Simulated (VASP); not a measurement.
# In2H in VASP: further runs, part 2 of 2

VASP 6.6.1. Earlier steps stand in the parts before.

### Step 3. Single point, PBE (species swapped into a sheet of the MB2-top type)

Input file INCAR:

```
ALGO     = Fast           # electronic algorithm
DIPOL    = 0.5 0.5 0.289
EDIFF    = 1E-6           # SCF threshold, eV
ENCUT    = 520            # plane-wave cutoff, eV
GGA      = PE             # functional
IDIPOL   = 3            
ISIF     = 2              # what is computed and relaxed
ISMEAR   = 0              # smearing method
LASPH    = True           # aspherical terms in the spheres
LCHARG   = False          # write CHGCAR
LDIPOL   = True         
LREAL    = False          # projectors in reciprocal space
LWAVE    = False          # write WAVECAR
NBANDS   = 20             # bands
NELM     = 100            # most SCF steps
PREC     = Accurate       # precision mode
SIGMA    = 0.1            # smearing width, eV
```

Input file KPOINTS:

```
k-points
0
Gamma
  12 12 1
```

Input file POSCAR:

```
In2H
1.0
    4.9833871991      0.0000000032      0.0000000000
   -2.4916936024      4.3157399097      0.0000000000
    0.0000000000      0.0000000000     25.4870686000
In H
2 1
Direct
    0.3333333333      0.6666666667      0.2891373582
    0.6666666667      0.3333333333      0.2891373582
    0.0000000000      0.0000000000      0.2879776250
```

Potentials or basis: VASP PAW PBE potentials, release 64 (In_d, H).

Launch:

```
cat potpaw_PBE.64/In_d/POTCAR potpaw_PBE.64/H/POTCAR > POTCAR
mpirun -np 1 vasp_std > vasp.out
```

OUTCAR:

```text
EDIFF = 1E-6
   ENCUT = 520
   GGA = PE
   ISIF = 2
   ISMEAR = 0
   LASPH = True
   LREAL = False
   NELM = 100
   PREC = Accurate

 ion  position               nearest neighbor table
   1  0.333  0.667  0.289-   2 2.88   2 2.88   2 2.88
   2  0.667  0.333  0.289-   1 2.88   1 2.88   1 2.88
   3  0.000  0.000  0.288-

  LATTYP: Found a hexagonal cell.
 ALAT       =     4.9833871991
 C/A-ratio  =     5.1144066439

  Lattice vectors:

 A1 = (   4.9833871991,   0.0000000032,   0.0000000000)
 A2 = (  -2.4916936024,   4.3157399097,   0.0000000000)
 A3 = (   0.0000000000,   0.0000000000,  25.4870686000)

Analysis of symmetry for initial positions (statically):
=====================================================================
 Subroutine PRICEL returns:
 Original cell was already a primitive cell.

 Routine SETGRP: Setting up the symmetry group for a
 hexagonal supercell.

 Subroutine GETGRP returns: Found 12 space group operations
 (whereof 12 operations were pure point group operations)
 out of a pool of 24 trial point group operations.

The static configuration has the point symmetry C_6v.

Analysis of symmetry for dynamics (positions and initial velocities):
=====================================================================
 Subroutine PRICEL returns:
 Original cell was already a primitive cell.

 Routine SETGRP: Setting up the symmetry group for a
 hexagonal supercell.

 Subroutine GETGRP returns: Found 12 space group operations
 (whereof 12 operations were pure point group operations)
 out of a pool of 24 trial point group operations.

The dynamic configuration has the point symmetry C_6v.

 Subroutine INISYM returns: Found 12 space group operations
 (whereof 12 operations are pure point group operations),
 and found     1 'primitive' translations

[... 111 lines left out ...]
  volume/ion in A,a.u.               =     182.72      1233.03
  Fermi-wavevector in a.u.,A,eV,Ry     =   0.600108  1.134040  4.899863  0.360130
  Thomas-Fermi vector in A             =   1.651843
   LORBIT       =      0    0 simple, 1 ext, 2 COOP (PROOUT), +10 PAW based schemes
   GGA     = PE    functional components
   LHFCALC =     F    Hartree Fock is set to
   AEXX    =    0.0000 exact exchange contribution
   IVDW    =     0    specifies the selected vdW correction
   LEPSILON=     F    determine dielectric tensor
   LRPA    =     F    only Hartree local field effects (RPA)
 non-spin polarized calculation
 RMM-DIIS sequential band-by-band and
 Gauss-broadening in eV      SIGMA  =   0.10
  energy-cutoff  :      520.00
  volume of cell :      548.15
 maximum number of plane-waves:     14788
 NGX is ok and might be reduce to    40
   NGX = 19   NGY = 19   NGZ = 95

 number of electron      27.0000014 magnetization

 dipolmoment           0.000000      0.000000     -0.001576 electrons x Angstroem

 Free energy of the ion-electron system (eV)
  ---------------------------------------------------
  ext. energy  EPLUGINS =         0.00000000
  ---------------------------------------------------
  free energy    TOTEN  =        -5.93143827 eV

  energy without entropy =       -5.92478405  energy(sigma->0) =       -5.92811116

 E-fermi :  -2.8327     XC(G=0):  -1.7077

 val. band max:       -2.8862167015   @ k =   0.2500   0.0000   0.0000
 cond. band min:      -2.7484373356   @ k =   0.3333   0.0000   0.0000
 fundamental gap:      0.1377793659
 Fermi energy:        -2.8326675790

 k-point     1 :       0.0000    0.0000    0.0000
  band No.  band energies     occupation
      1     -17.8132      2.00000
      2     -17.6916      2.00000
      3     -17.6916      2.00000
      4     -17.6845      2.00000
      5     -17.6845      2.00000
      6     -17.4433      2.00000
[... 426 lines left out ...]
     19       2.2179      0.00000
     20       2.8967      0.00000

------------------------ aborting loop because EDIFF is reached ----------------------------------------

 vacuum level on the upper side and lower side of the slab       (xc-potential included)        -0.012         0.001

  FORCE on cell =-STRESS in cart. coord.  units (eV):
  Direction    XX          YY          ZZ          XY          YZ          ZX
  --------------------------------------------------------------------------------------
  -------------------------------------------------------------------------------------
  Total       -0.3033405     -0.3033405     -0.0354706      0.0000000      0.0000000      0.0000000
  in kB       -0.8866276     -0.8866276     -0.1036762      0.0000000      0.0000000      0.0000000
  external PRESSURE =      -0.6256438 kB  Pullay stress =       0.0000000 kB

 VOLUME and BASIS-vectors are now :
 -----------------------------------------------------------------------------
  energy-cutoff  :      520.00
  volume of cell :      548.15
      direct lattice vectors                 reciprocal lattice vectors
     4.983387199  0.000000003  0.000000000     0.200666727  0.115854989  0.000000000
    -2.491693602  4.315739910  0.000000000    -0.000000000  0.231709978  0.000000000
     0.000000000  0.000000000 25.487068600     0.000000000  0.000000000  0.039235583

 POSITION                                       TOTAL-FORCE (eV/Angst)
 -----------------------------------------------------------------------------------
     -0.00000      2.87716      7.36926        -0.000000     -0.000000     -0.007636
      2.49169      1.43858      7.36926         0.000000      0.000000     -0.007636
      0.00000      0.00000      7.33971         0.000000     -0.000000      0.015272
 -----------------------------------------------------------------------------------
    total drift:                                0.000000      0.000000     -0.000312

  FREE ENERGIE OF THE ION-ELECTRON SYSTEM (eV)
  ---------------------------------------------------
  free  energy   TOTEN  =        -5.9314382750 eV

  energy  without entropy=       -5.9247840482  energy(sigma->0) =       -5.92811116

 vacuum level on the upper side and lower side of the slab         1.128         1.141
```

OSZICAR:

```text
N       E                     dE             d eps       ncg     rms          rms(c)
DAV:   1     0.175293455305E+03    0.17529E+03   -0.99906E+03   912   0.924E+02
DAV:   2     0.630505899977E+01   -0.16899E+03   -0.16726E+03   868   0.264E+02
DAV:   3    -0.613272858807E+01   -0.12438E+02   -0.12300E+02   940   0.944E+01
[... 18 lines left out ...]
RMM:  22    -0.593142419243E+01   -0.16520E-04   -0.16258E-06   659   0.115E-02    0.782E-03
RMM:  23    -0.593142988266E+01   -0.56902E-05   -0.62680E-07   645   0.913E-03    0.128E-03
RMM:  24    -0.593143591578E+01   -0.60331E-05   -0.58503E-07   651   0.817E-03    0.875E-04
RMM:  25    -0.593143764581E+01   -0.17300E-05   -0.33424E-07   623   0.570E-03    0.219E-03
RMM:  26    -0.593143827496E+01   -0.62915E-06   -0.18612E-07   591   0.394E-03
   1 F= -.59314383E+01 E0= -.59281112E+01  d E =-.665423E-02
```

It took 3.5 min on 1 thread of Intel Xeon 6975P-C (Granite Rapids), shared host; peak memory 0.74 GiB.

What came out:

```yaml
Free_energy: -5.9314 eV
Largest_force: 0.015 eV/Å
Band_gap_on_the_k_mesh: none (metal or under the smearing width)
```

Forces on the atoms (eV/Å):
```
In   0.000  0.000 -0.008
In   0.000  0.000 -0.008
H    0.000  0.000  0.015
```

Levels at points of the mesh, in eV from the Fermi level:
```
           k point  band 12  band 13  band 14  band 15  band 16  band 17
(0.00, 0.00, 0.00)    -0.78    -0.26     0.26     0.75     0.75     3.15
(0.50, 0.00, 0.00)    -4.95    -1.15    -0.57     0.72     1.96     5.00
```

### Step 4. Single point, PBE (species swapped into a sheet of the MB2-top type)

Input file INCAR:

```
SYSTEM = In2H
PREC     = Accurate       ! precision mode
ENCUT    = 520            ! plane-wave cutoff, eV
EDIFF    = 1E-6           ! SCF threshold, eV
ISMEAR   = 0              ! smearing method
SIGMA    = 0.1            ! smearing width, eV
LREAL    = .False.        ! projectors in reciprocal space
LASPH    = .True.         ! aspherical terms in the spheres
NELM     = 100            ! most SCF steps
ALGO     = Normal         ! electronic algorithm
ISIF     = 2              ! what is computed and relaxed
LWAVE    = .False.        ! write WAVECAR
LCHARG   = .False.        ! write CHGCAR
LDIPOL   = .True.       
IDIPOL   = 3            
DIPOL    = 0.5 0.5 0.289
GGA      = PE             ! functional
NBANDS   = 20             ! bands
```

Input file KPOINTS:

```
Automatic mesh
0
Gamma
  6 6 1
  0 0 0
```

POSCAR is that of step 3.

Potentials or basis: VASP PAW PBE potentials, release 64 (In_d, H).

Launch:

```
cat potpaw_PBE.64/In_d/POTCAR potpaw_PBE.64/H/POTCAR > POTCAR
mpirun -np 1 vasp_std > vasp.out
```

OUTCAR:

```text
SYSTEM = In2H
   PREC = Accurate
   ENCUT = 520
   EDIFF = 1E-6
   ISMEAR = 0
   LREAL = .False.
   LASPH = .True.
   NELM = 100
   ISIF = 2
   GGA = PE

 ion  position               nearest neighbor table
   1  0.333  0.667  0.289-   2 2.88   2 2.88   2 2.88
   2  0.667  0.333  0.289-   1 2.88   1 2.88   1 2.88
   3  0.000  0.000  0.288-

  LATTYP: Found a hexagonal cell.
 ALAT       =     4.9833871991
 C/A-ratio  =     5.1144066439

  Lattice vectors:

[... 339 lines left out ...]
  Direction    XX          YY          ZZ          XY          YZ          ZX
  --------------------------------------------------------------------------------------
  -------------------------------------------------------------------------------------
  Total        0.0285955      0.0285955     -0.0324393     -0.0000000      0.0000000     -0.0000000
  in kB        0.0835811      0.0835811     -0.0948162     -0.0000000      0.0000000     -0.0000000
  external PRESSURE =       0.0241153 kB  Pullay stress =       0.0000000 kB

 VOLUME and BASIS-vectors are now :
 -----------------------------------------------------------------------------
  energy-cutoff  :      520.00
  volume of cell :      548.15
      direct lattice vectors                 reciprocal lattice vectors
     4.983387199  0.000000003  0.000000000     0.200666727  0.115854989  0.000000000
    -2.491693602  4.315739910  0.000000000    -0.000000000  0.231709978  0.000000000
     0.000000000  0.000000000 25.487068600     0.000000000  0.000000000  0.039235583

 POSITION                                       TOTAL-FORCE (eV/Angst)
 -----------------------------------------------------------------------------------
     -0.00000      2.87716      7.36926         0.000000      0.000000     -0.004507
      2.49169      1.43858      7.36926        -0.000000     -0.000000     -0.004507
      0.00000      0.00000      7.33971        -0.000000      0.000000      0.009013
 -----------------------------------------------------------------------------------
    total drift:                                0.000000      0.000000     -0.000294

  FREE ENERGIE OF THE ION-ELECTRON SYSTEM (eV)
  ---------------------------------------------------
  free  energy   TOTEN  =        -5.9224510357 eV

  energy  without entropy=       -5.9103338075  energy(sigma->0) =       -5.91639242

 vacuum level on the upper side and lower side of the slab         1.094         1.109
```

stdout:

```text
POSCAR found type information on POSCAR InH
 POSCAR found :  2 types and       3 ions
 scaLAPACK will be used
 LDA part: xc-table for (Slater+PW92), standard interpolation
 POSCAR, INCAR and KPOINTS ok, starting setup
 FFT: planning ... GRIDC
 FFT: planning ... GRID_SOFT
 FFT: planning ... GRID
 WAVECAR not read
 entering main loop
```

Run time: 68 s. Hardware: 1 thread of Intel Xeon 6975P-C (Granite Rapids), shared host; peak memory 0.62 GiB.

Results:

| Item | Value |
| --- | --- |
| Free energy | -5.9225 eV |
| Largest force | 0.009 eV/Å |
| Band gap on the k mesh | none (metal or under the smearing width) |

Forces in eV/Å, atoms in the order of the input:
```
In   0.000  0.000 -0.005
In   0.000  0.000 -0.005
H    0.000  0.000  0.009
```

### Step 5. Single point, PBE (species swapped into a sheet of the MB2-top type)

Input file INCAR:

```
SYSTEM = In2H
PREC = Accurate
ENCUT = 520
EDIFF = 1E-7
ISMEAR = 0
SIGMA = 0.1
LREAL = .False.
LASPH = .True.
NELM = 100
ALGO = Normal
ISIF = 2
LWAVE = .False.
LCHARG = .False.
LDIPOL = .True.
IDIPOL = 3
DIPOL = 0.5 0.5 0.491
GGA = PE
NBANDS = 20
```

KPOINTS is that of step 4.

Input file POSCAR:

```
In2H
1.0
    4.4566726500      0.0000000000      0.0000000000
   -2.2283363300      3.8595917400      0.0000000000
    0.0000000000      0.0000000000     15.0000000000
In H
2 1
Direct
    0.3333333300      0.6666666700      0.4718821900
    0.6666666700      0.3333333300      0.4718821900
    0.0000000000      0.0000000000      0.5281178100
```

Launch:

```
cat potpaw_PBE.64/In_d/POTCAR potpaw_PBE.64/H/POTCAR > POTCAR
mpirun -np 1 vasp_std > vasp.out
```

Run time: 27 s. Hardware: 1 thread of Intel Xeon 6975P-C (Granite Rapids), shared host; peak memory 0.37 GiB.

It converged, with:

| Property | Result |
| --- | --- |
| Free energy | -5.2867 eV |
| Largest force | 0.038 eV/Å |
| Band gap on the k mesh | none (metal or under the smearing width) |

Forces on the atoms (eV/Å):
```
In   0.000  0.000 -0.019
In   0.000  0.000 -0.019
H    0.000  0.000  0.038
```

Levels at points of the mesh, in eV from the Fermi level:
```
           k point  band 11  band 12  band 13  band 14  band 15  band 16
(0.00, 0.00, 0.00)    -8.79    -2.52     0.72     1.30     1.30     2.67
(0.50, 0.00, 0.00)    -6.43    -5.81    -1.14    -0.76     0.39     2.08
```
